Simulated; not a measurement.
Level of theory: DFT PBE, scalar-relativistic, plane waves, PAW. Settings: cutoff 420 eV, Γ-centred meshes spaced at most about 0.3 Å⁻¹, and about 0.25 Å⁻¹ or finer for metals (2π included), Gaussian smearing. No spin polarisation.

These are static total energies at zero pressure.

Compare these two cells of Te4W, each relaxed at this level.

A. Space group P2_1/m (No. 11), monoclinic, a = 6.224 Å, b = 3.563 Å, c = 15.439 Å, β = 91.2°. Around Te on its first site lie 3 W at 2.73 Å; around Te on its second site lie 3 W at 2.82–2.84 Å; Te on its third site is surrounded by 2 Te at 2.89 Å, 1 Te at 3.18 Å and 2 Te at 3.56 Å; Te on its fourth site is surrounded by 2 Te at 2.89 Å, 1 Te at 3.18 Å and 2 Te at 3.56 Å; W has 6 Te at 2.73–2.84 Å and 2 W at 2.85 Å.

B. Space group Ccce (No. 68), orthorhombic, a = 6.379 Å, b = 15.721 Å, c = 6.379 Å. Around Te lie 2 W at 2.86 Å and 1 Te at 2.99 Å; W is surrounded by 8 Te at 2.86 Å.

Problem. Which form is favoured at zero pressure, and by what margin per atom?

Solution. They are level within the accuracy (under 1 meV/atom apart). A has space group P2_1/m (No. 11), 34.2 Å³/atom and no gap on its mesh; B has space group Ccce (No. 68), 32.0 Å³/atom and no gap. Counting Te atoms around W (those within 1.25 times the shortest such distance or 1.15 times the sum of covalent radii), A has W 6 and B has W 8. A holds Te–Te chains (shortest 2.89 Å); B holds Te–Te pairs (shortest 2.99 Å). Even the lower one lies +0.09 eV/atom against the reference forms of the elements (uncorrected), so neither is stable at this level. Both come from invented guesses. The lowest form computed isn't among them: it has space group P-1 (No. 2), 30.8 Å³/atom and lies 71 meV/atom below the best shown.

The k mesh leaves some 4 meV/atom of noise in the energy of each metallic cell. Weakly bound directions are ill-defined at this level, which has no dispersion term (P2_1/m, Ccce), and this can change margins and order among such cells. These runs have no spin–orbit coupling, which can matter for Te and W. Cells relaxed within their symmetry can be saddle points. Some structure types and database cells were kept out of the candidates from the start, so a known form may be missing.
